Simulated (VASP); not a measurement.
# SiC: stacking-fault energies

SiC, F-43m (no. 216), 14 atoms in the cell. PBE, tilted supercell; PAW potentials Si, C (PBE set).

Layers: 7; Slip plane: (111); Slip vector: 1/6<112>.

## Input

INCAR.step1:
```
SYSTEM = SiC
ALGO = Normal
EDIFF = 1E-7
EDIFFG = -0.005
ENCUT = 600
IBRION = 2
ISIF = 3
ISMEAR = 0
KPAR = 4
LASPH = .TRUE.
LCHARG = .FALSE.
LREAL = .FALSE.
LWAVE = .FALSE.
NELM = 100
NSW = 30
PREC = Accurate
SIGMA = 0.05
```

INCAR.step2:
```
SYSTEM = SiC
ALGO = Normal
EDIFF = 1E-6
ENCUT = 640
ISMEAR = 0
KPAR = 4
LASPH = .TRUE.
LCHARG = .FALSE.
LREAL = .FALSE.
LWAVE = .FALSE.
NCORE = 2
NELM = 100
PREC = Accurate
SIGMA = 0.05
```

INCAR.step3, as INCAR.step2 but for:
```
+ EDIFFG = -0.02
+ IBRION = 2
+ NSW = 20
```

KPOINTS.step1:
```
k-points
0
Gamma
  9 9 9
```

KPOINTS.step2:
```
Automatic mesh
0
Gamma
  9 9 2
  0 0 0
```

POSCAR.step1:
```
SiC
1.0
    0.0000000000      2.1790000000      2.1790000000
    2.1790000000      0.0000000000      2.1790000000
    2.1790000000      2.1790000000      0.0000000000
Si C
1 1
Direct
    0.0000000000      0.0000000000      0.0000000000
    0.2500000000      0.2500000000      0.2500000000
```

POSCAR.step2:
```
SiC
1.0
    2.1892552502     -2.1892552502      0.0000000000
    0.0000000000      2.1892552502     -2.1892552502
   10.9462762511     10.9462762511      8.7570210009
Si C
7 7
Direct
    0.5714285710      0.1428571430      0.0178592860
    0.8571428570      0.7142857140      0.1607164290
    0.1428571430      0.2857142860      0.3035735710
    0.4285714290      0.8571428570      0.4464307140
    0.7142857140      0.4285714290      0.5892878570
    0.0000000000      0.0000000000      0.7321450000
    0.2857142860      0.5714285710      0.8750021430
    0.5357142860      0.0714285710      0.1250021430
    0.8214285710      0.6428571430      0.2678592860
    0.1071428570      0.2142857140      0.4107164290
    0.3928571430      0.7857142860      0.5535735710
    0.6785714290      0.3571428570      0.6964307140
    0.9642857140      0.9285714290      0.8392878570
    0.2500000000      0.5000000000      0.9821450000
```

POSCAR.step3:
```
SiC
1.0
    2.1892552502     -2.1892552502      0.0000000000
    0.0000000000      2.1892552502     -2.1892552502
   10.5814003761     11.1287141886      8.9394589384
Si C
7 7
Selective dynamics
Direct
    0.5744051190      0.1443454170      0.0178592860  F F T
    0.8839289290      0.7276787500      0.1607164290  F F T
    0.1934527380      0.3110120830      0.3035735710  F F T
    0.5029765480      0.8943454170      0.4464307140  F F T
    0.8125003570      0.4776787500      0.5892878570  F F T
    0.1220241670      0.0610120830      0.7321450000  F F T
    0.4315479760      0.6443454170      0.8750021430  F F T
    0.5565479760      0.0818454170      0.1250021430  F F T
    0.8660717860      0.6651787500      0.2678592860  F F T
    0.1755955950      0.2485120830      0.4107164290  F F T
    0.4851194050      0.8318454170      0.5535735710  F F T
    0.7946432140      0.4151787500      0.6964307140  F F T
    0.1041670240      0.9985120830      0.8392878570  F F T
    0.4136908330      0.5818454170      0.9821450000  F F T
```

POSCAR.step4:
```
SiC
1.0
    2.1892552502     -2.1892552502      0.0000000000
    0.0000000000      2.1892552502     -2.1892552502
   10.2165245010     11.3111521262      9.1218968759
Si C
7 7
Selective dynamics
Direct
    0.5773816670      0.1458336900      0.0178592860  F F T
    0.9107150000      0.7410717860      0.1607164290  F F T
    0.2440483330      0.3363098810      0.3035735710  F F T
    0.5773816670      0.9315479760      0.4464307140  F F T
    0.9107150000      0.5267860710      0.5892878570  F F T
    0.2440483330      0.1220241670      0.7321450000  F F T
    0.5773816670      0.7172622620      0.8750021430  F F T
    0.5773816670      0.0922622620      0.1250021430  F F T
    0.9107150000      0.6875003570      0.2678592860  F F T
    0.2440483330      0.2827384520      0.4107164290  F F T
    0.5773816670      0.8779765480      0.5535735710  F F T
    0.9107150000      0.4732146430      0.6964307140  F F T
    0.2440483330      0.0684527380      0.8392878570  F F T
    0.5773816670      0.6636908330      0.9821450000  F F T
```

POSCAR.step5:
```
SiC
1.0
    2.1892552502     -2.1892552502      0.0000000000
    0.0000000000      2.1892552502     -2.1892552502
    9.8516486260     11.4935900637      9.3043348135
Si C
7 7
Selective dynamics
Direct
    0.5803582140      0.1473219640      0.0178592860  F F T
    0.9375010710      0.7544648210      0.1607164290  F F T
    0.2946439290      0.3616076790      0.3035735710  F F T
    0.6517867860      0.9687505360      0.4464307140  F F T
    0.0089296430      0.5758933930      0.5892878570  F F T
    0.3660725000      0.1830362500      0.7321450000  F F T
    0.7232153570      0.7901791070      0.8750021430  F F T
    0.5982153570      0.1026791070      0.1250021430  F F T
    0.9553582140      0.7098219640      0.2678592860  F F T
    0.3125010710      0.3169648210      0.4107164290  F F T
    0.6696439290      0.9241076790      0.5535735710  F F T
    0.0267867860      0.5312505360      0.6964307140  F F T
    0.3839296430      0.1383933930      0.8392878570  F F T
    0.7410725000      0.7455362500      0.9821450000  F F T
```

POSCAR.step6:
```
SiC
1.0
    2.1892552502     -2.1892552502      0.0000000000
    0.0000000000      2.1892552502     -2.1892552502
    9.4867727510     11.6760280012      9.4867727510
Si C
7 7
Selective dynamics
Direct
    0.5833347620      0.1488102380      0.0178592860  F F T
    0.9642871430      0.7678578570      0.1607164290  F F T
    0.3452395240      0.3869054760      0.3035735710  F F T
    0.7261919050      0.0059530950      0.4464307140  F F T
    0.1071442860      0.6250007140      0.5892878570  F F T
    0.4880966670      0.2440483330      0.7321450000  F F T
    0.8690490480      0.8630959520      0.8750021430  F F T
    0.6190490480      0.1130959520      0.1250021430  F F T
    0.0000014290      0.7321435710      0.2678592860  F F T
    0.3809538100      0.3511911900      0.4107164290  F F T
    0.7619061900      0.9702388100      0.5535735710  F F T
    0.1428585710      0.5892864290      0.6964307140  F F T
    0.5238109520      0.2083340480      0.8392878570  F F T
    0.9047633330      0.8273816670      0.9821450000  F F T
```

Commands (each step's output is kept before the next begins):
```
cat potpaw_PBE.64/Si/POTCAR potpaw_PBE.64/C/POTCAR > POTCAR
cp INCAR.step1 INCAR
cp KPOINTS.step1 KPOINTS
cp POSCAR.step1 POSCAR
mpirun -np 8 vasp_std > vasp.out
rm WAVECAR CHG
cp INCAR.step2 INCAR
cp KPOINTS.step2 KPOINTS
cp POSCAR.step2 POSCAR
mpirun -np 8 vasp_std > vasp.out
rm WAVECAR CHG
cp INCAR.step3 INCAR
cp POSCAR.step3 POSCAR
mpirun -np 8 vasp_std > vasp.out
rm WAVECAR CHG
cp POSCAR.step4 POSCAR
mpirun -np 8 vasp_std > vasp.out
rm WAVECAR CHG
cp POSCAR.step5 POSCAR
mpirun -np 8 vasp_std > vasp.out
rm WAVECAR CHG
cp POSCAR.step6 POSCAR
mpirun -np 8 vasp_std > vasp.out
```

## Result

- Stable fault (mJ/m²): 7
- Highest of the places run (mJ/m²): 2864
- Fault area a cell (Å²): 8.301

Energy along the slip:

| Share of the slip vector | mJ/m² |
|---|---|
| 0.00 | 0 |
| 0.25 | 1724 |
| 0.50 | 2864 |
| 0.75 | 1722 |
| 1.00 | 7 |

Limits: the atoms relax along the third lattice vector alone, which leans a little with the slip; the slip tilts the cell and so moves its k mesh: energies under about 10 mJ/m² aren't resolved.

VASP 6.6.1 took 2094 s on 8 cores (Intel Xeon Platinum 8488C (Sapphire Rapids)), a shared host.
